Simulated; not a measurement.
input.yaml

```yaml
crystal:
  lattice:
    - [-1.5254283476, 1.5254283476, 1.5254283476]
    - [1.5254283476, -1.5254283476, 1.5254283476]
    - [1.5254283476, 1.5254283476, -1.5254283476]
  atoms:
    - { symbol: Os, position: [0.0, 0.0, 0.0] }
hamiltonian:
  xc: pbe
  pseudopotentials:
    kind: paw
    paw:
      Os: "pseudopotentials/Os.paw"
basis:
  ecutwfc: 420
  fft_grid_basis: typed
kpoints:
  mp_grid: { grid: [16, 16, 16], shift: [0, 0, 0] }
magnetization:
  spin_polarized: false
scf:
  occupations: { method: fermi_dirac, width: 0.1 }
  lower_state_search: "off"
output:
  stress: true
```

Terminal output

```
Engine: dft, x86_64-unknown-linux-gnu
Pseudopotentials: kind: paw
Pseudopotential: Os, paw, valence charge 16, recommended cutoff 420 eV (normal) 
Functional definition: PBE
  parameter kappa = 0.804
  parameter beta = 0.06672455060314922
  exchange = pbe_x(kappa = kappa, mu = beta*pi^2/3)
  correlation = pbe_c(beta = beta)
Crystal: 1 atoms, lattice volume = 14.198 Å³
Basis set: ecut = 420 eV, 249 PW (Γ)
Bands: 12, of which v1, the nominal top of the filled ones, is band 8 counted from 1 (7 counted from 0)
Symmetry: 48 space group operations
Space group: Im-3m (ITA 229), of the structure as read, at distance tolerance 2.4e-5 Å
k-points: 145 of 4096
Non-local potential: Os, projectors of the file, l = 0: 3, l = 1: 2, l = 2: 2, l = 3: 1
PAW form: soft (Blöchl's): semilocal exchange-correlation on the pseudo side does not see the compensation charge
PAW one-centre angular grid: Os, 590 points (default); XC on 64 Gauss nodes
Initial density: superposition of atomic densities (neutral atoms: chi_scale 0, normalization atom), corrected by the library's trained network
Initial wavefunctions: pseudopotential atomic-orbital guess
Functional: x = pbe(κ = 0.804, μ = 0.2195149727645171), c = pbe(β = 0.06672455060314922)
SCF iter   1: F=—  HF=-11383.650323 eV  |F-HF|=—  |Δ(HF+E_count)|=         —  Δρ=7.58e-3  dr2=2.80e-3  ethr=1.77e-3  ⟨swp⟩=5.0  Hψ=8702  notcnv=0
SCF iter   2: F=—  HF=-11383.649687 eV  |F-HF|=—  |Δ(HF+E_count)|=   6.35e-4  Δρ=3.48e-3  dr2=3.29e-4  ethr=1.75e-5  ⟨swp⟩=2.3  Hψ=3539  notcnv=0
SCF iter   3: F=—  HF=-11383.649910 eV  |F-HF|=—  |Δ(HF+E_count)|=   2.22e-4  Δρ=9.64e-4  dr2=2.40e-5  ethr=2.06e-6  ⟨swp⟩=1.0  Hψ=1740  notcnv=0
SCF iter   4: F=—  HF=-11383.649927 eV  |F-HF|=—  |Δ(HF+E_count)|=   1.75e-5  Δρ=6.07e-5  dr2=1.17e-7  ethr=1.50e-7  ⟨swp⟩=2.3  Hψ=2342  notcnv=0
iter 5 did not close the SCF: its close was put off for the readings that it lacked (scf_convergence_deferred on its scf_iter line)
SCF iter   5: F=-11383.649927 eV  HF=-11383.649927 eV  |F-HF|=2.00e-11  |Δ(HF+E_count)|=   1.58e-7  Δρ=1.96e-6  dr2=1.12e-10  ethr=7.34e-10  ⟨swp⟩=2.8  Hψ=2961  notcnv=0
SCF iter   6: F=-11383.649927 eV  HF=-11383.649927 eV  |F-HF|=0.00e0  |Δ(HF+E_count)|=  6.73e-11  Δρ=3.30e-7  dr2=2.60e-12  ethr=1.00e-12  ⟨swp⟩=1.0  Hψ=5274  notcnv=0
SCF 1 converged in 6 iterations: F = -11383.649927 eV  dr2 = 2.60e-12
SCF converged after 6 iterations
Free energy (F): -11383.649927 eV
Harris-Foulkes:  -11383.649927 eV  (|F-HF|=0.00e0)
Internal energy: -11383.602084 eV  (E = F + TS)
E sigma→0 (E₀):  -11383.626006 eV
Entropy (-TS):   -0.047843 eV (-47.843 meV/atom)
Fermi energy:    25.875866 eV
--- Per-component energies (eV) ---
  E_band       = -68.918297
  E_kinetic    = 563.936280
  E_local      = -799.513079  (includes V_loc(G=0)·N_el)
  E_nonlocal   = -1.648023
  E_hartree    = 331.236035
  E_xc         = -266.931513
  E_vxc        = -284.342917  (∫ρ·V_xc dr)
  E_paw        = -9012.063208  (= ΣΔE_a)
  E_vpaw       = -209.822569  (= ΣTr[D̂ρ^β])
  E_aug_tail   = -0.000082  (compensation charges beyond the density's cutoff)
  E_ewald      = -2198.618493
  E_smearing   = -0.047843  (= −TS)
  E_closure    = 0.000000  (closes the sum)
  Σ components = -11383.649927   (vs F -11383.649927, Δ=0.00e0)
--- Stress (GPa, compression-positive) ---
       15.795374       0.000000       0.000000
       -0.000000      15.795374      -0.000000
        0.000000       0.000000      15.795374
  P = ⅓ Tr σ = 15.7954 GPa (157.954 kbar)
```

Launched by

```sh
dft run input.yaml --threads 1 --pin off --max-ram 3584MiB --backend cpu --events-out ev --progress --plain --runs-dir out
```

On 1 thread of Intel(R) Xeon(R) Platinum 8259CL CPU @ 2.50GHz (Skylake/Cascade Lake) (shared host) this took about 1.7 s of wall time and 1.7 s of CPU time.
